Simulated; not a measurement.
**Bands of GdBi**

```yaml
crystal:
  lattice:
    - [0.00000, 3.20359, 3.20359]
    - [3.20359, 0.00000, 3.20359]
    - [3.20359, 3.20359, 0.00000]
  atoms:
    - { symbol: Gd, position: [0.00000, 0.00000, 0.00000] }
    - { symbol: Bi, position: [0.50000, 0.50000, 0.50000] }
```

Atoms are numbered in the order listed.

The cell was built from the rocksalt type and relaxed in the same program, and has space group Fm-3m; it needn't be a known or the stable phase.

Semilocal functionals without a Hubbard term describe localised f shells poorly; where the shell is localised, the real material differs.

The magnetic state is the one reached from the start moments; no search over orders was made, so it needn't be the ground state.

Spin–orbit coupling is left out, though it moves levels of the heavy atoms by tenths of an eV or more.

All numbers below come from DFT, PBE, all-electron LAPW, scalar-relativistic.

Numerical set-up: a Γ-centred 11×11×11 k mesh, Fermi–Dirac smearing of 0.05 eV, basis error target 0.25 meV/atom, spin-polarised from start moments Gd1 7 μB, ending with a cell moment of 6.98 μB.

Points in fractions of the reciprocal vectors of this cell: Γ (0, 0, 0), X (0.5, 0, 0.5), U (0.625, 0.25, 0.625), K (0.375, 0.375, 0.75), L (0.5, 0.5, 0.5), W (0.5, 0.25, 0.75). The path joins them by straight lines in the order Γ–X–U–K–Γ–L–W–X; legs that retrace an earlier one aren't tabulated. Energies are in eV from the Fermi level.

Task: Is there a gap?

Result: none: bands cross the Fermi level, a metal.

Task: List the levels between -8 and 6 eV at the symmetry points.

Result: 
Γ spin-up: -4.82, -4.82 (×3), -4.78 (×3), 0.94 (×3), 0.97 (×3), 1.62 (×2), 2.18
Γ spin-down: -0.22 (×3), 0.28, 0.42 (×3), 1.57 (×3), 1.59 (×3), 2.35 (×2), 2.48
X spin-up: -4.82 (×2), -4.80, -4.80, -4.78 (×2), -4.77, -2.63, -0.50 (×2), -0.45, 2.39, 2.56, 3.16 (×2), 3.87
X spin-down: -2.43, -0.74 (×2), 0.00, 0.34 (×2), 0.36 (×2), 0.39, 0.75 (×2), 3.07, 3.24, 4.17 (×2), 4.80
U spin-up: -4.82, -4.81 (×2), -4.80, -4.78, -4.77, -4.77, -2.52, -2.44, -1.22, 0.91, 2.76, 3.21, 3.22, 3.88, 4.85
U spin-down: -2.37, -2.24, -1.15, 0.29, 0.34, 0.35, 0.37 (×2), 0.39, 0.51, 1.54, 3.68, 4.01, 4.13, 4.67, 5.42
K spin-up: -4.82, -4.81 (×2), -4.80, -4.78, -4.77, -4.77, -2.52, -2.44, -1.22, 0.91, 2.76, 3.21, 3.22, 3.88, 4.85
K spin-down: -2.37, -2.24, -1.15, 0.29, 0.34, 0.35, 0.37 (×2), 0.39, 0.51, 1.54, 3.68, 4.01, 4.13, 4.67, 5.42
L spin-up: -4.81, -4.80 (×2), -4.78, -4.76 (×2), -4.75, -4.07, -1.78 (×2), 2.49 (×2), 2.70, 3.11
L spin-down: -3.88, -1.55 (×2), 0.28, 0.34 (×2), 0.38 (×2), 0.39, 0.42, 3.36 (×2), 3.46, 3.50
W spin-up: -4.82, -4.81 (×2), -4.80, -4.78 (×2), -4.76, -2.19 (×2), -2.17, 2.15 (×2), 2.57, 3.16, 3.46
W spin-down: -2.05, -2.00 (×2), 0.32 (×2), 0.36 (×2), 0.38 (×2), 0.46, 2.83 (×2), 3.29, 4.17, 4.37

Run time: the run behind this (2 atoms in its input) took 82 s on one thread of Intel Xeon Platinum 8488C (Sapphire Rapids). The command was `dft run input.yaml --threads 1 --pin off --max-ram 3072MiB --backend cpu --events-out ev --progress --plain --runs-dir out`. The host was shared with other jobs. The program was a development build.
